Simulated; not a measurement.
## What a trial cell of Be3Au relaxes into

Level of theory: DFT PBE, scalar-relativistic, plane waves, PAW. Cutoff 420 eV, Γ-centred k mesh, Gaussian smearing, no spin polarisation in the final step.

Be3Au was placed on the Li3N structure type (P6/mmm, No. 191), with Au in place of N, Be in place of Li, at a guessed volume.

```
CELL_PARAMETERS angstrom
3.61237 0.00000 0.00000
-1.80619 3.12840 0.00000
0.00000 0.00000 3.81248
ATOMIC_POSITIONS crystal
Be 0.00000 0.00000 0.50000
Be 0.33333 0.66667 0.00000
Be 0.66667 0.33333 0.00000
Au 0.00000 0.00000 0.00000
```

Cell and atoms relax at zero pressure; the relaxation can't lower the symmetry of the start. After a coarse first stage the cell is made exact in the group found at 0.06 Å.

Energies over the elements count from the elements' standard structures at the same level, with no empirical corrections.

(1) What does it relax into?

(2) What are its volume, energy, density and gap?

## Answers

(1) It keeps P6/mmm (No. 191). The result has the Li3N structure. Conventional cell: a = 4.039 Å, c = 4.429 Å. Be on Wyckoff site b (1 atom of the primitive cell) is coordinated by 2 Au at 2.21 Å; Be on Wyckoff site c (2 atoms of the primitive cell) is coordinated by 3 Au at 2.33 Å and 3 Be at 2.33 Å; around Au lie 8 Be at 2.21–2.33 Å.

```
Be Au
1.0
     4.03936    0.00000    0.00000
    -2.01968    3.49819    0.00000
     0.00000    0.00000    4.42878
Be Au
3 1
Direct
  0.00000 0.00000 0.50000
  0.33333 0.66667 0.00000
  0.66667 0.33333 0.00000
  0.00000 0.00000 0.00000
```

(2) The volume per atom is 15.65 Å³. The density is 5.94 g/cm³ and the energy over the elements is 0.31 eV/atom. The gap on the 12×12×10 mesh is 0 eV (a metal).

The final run used a 12×12×10 mesh on its 4-atom cell and 0.10 eV smearing. The k mesh leaves about 4 meV/atom of noise in metals. Spin–orbit coupling is left out. A structure relaxed within its symmetry needn't be a true minimum.

Cost: 3 runs of about 0.95 core-minutes in all, on Intel Xeon Platinum 8259CL (Skylake/Cascade Lake) (shared hosts).